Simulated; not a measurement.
All numbers below come from an electronic-structure code, DFT PBE, scalar-relativistic, plane waves, PAW. All cells share a 420 eV cutoff and Γ-centred k meshes spaced at most about 0.3 Å⁻¹ (about 0.25 or finer for metals, 2π included). No spin polarisation in the final relaxations.

These are static total energies at zero pressure.

Two relaxed structures of MoW3:

A. Space group Cmmm (No. 65), orthorhombic, a = 5.353 Å, b = 9.165 Å, c = 2.676 Å. Around Mo lie 2 Mo at 2.68 Å, 2 W at 2.68 Å and 8 W at 2.97 Å; W on a site of symmetry 2/m is surrounded by 4 W at 2.68 Å, 4 Mo at 2.97 Å and 4 W at 2.97 Å; W on a site of symmetry mmm is surrounded by 2 W at 2.68 Å, 2 Mo at 2.68 Å and 8 W at 2.97 Å.

B. Space group P4/mmm (No. 123), tetragonal, a = 4.495 Å, c = 3.177 Å. Mo has 8 W at 2.75 Å, 2 Mo at 3.18 Å and 4 W at 3.18 Å; W on a site of symmetry mmm is surrounded by 4 Mo at 2.75 Å, 4 W at 2.75 Å and 6 W at 3.18 Å; W on a site of symmetry 4/mmm is surrounded by 8 W at 2.75 Å, 2 W at 3.18 Å and 4 Mo at 3.18 Å.

Question: Which form is favoured at zero pressure, and by what margin per atom?

Answer: B is lower, by 0.37 eV/atom. A has Mo and W ordered on fcc sites, space group Cmmm (No. 65), 16.4 Å³/atom and no gap on its mesh; B has Mo and W ordered on bcc sites, space group P4/mmm (No. 123), 16.0 Å³/atom and no gap. Counting all near atoms (those within 1.25 times the shortest distance at each site; a plus sign parts nearer from farther groups), A has Mo 4+8, W 4+8 and B has Mo 8+6, W 8+6. Both come from invented guesses.

Spin–orbit coupling, which can matter for W, is left out. Cells relaxed within their symmetry can be saddle points.

Of two of the runs behind this (PBE cell relaxation; inputs of 4 atoms), the shorter took 3 min of wall time and the longer 8 min, on one thread of Intel Xeon at 2.5 GHz (Skylake/Cascade Lake). Launch command: `dft run input.yaml --threads 1 --pin off --max-ram 2560MiB --backend cpu --events-out ev --progress --plain --runs-dir out`. The hosts were shared, so the times are rough. The program was a development build.
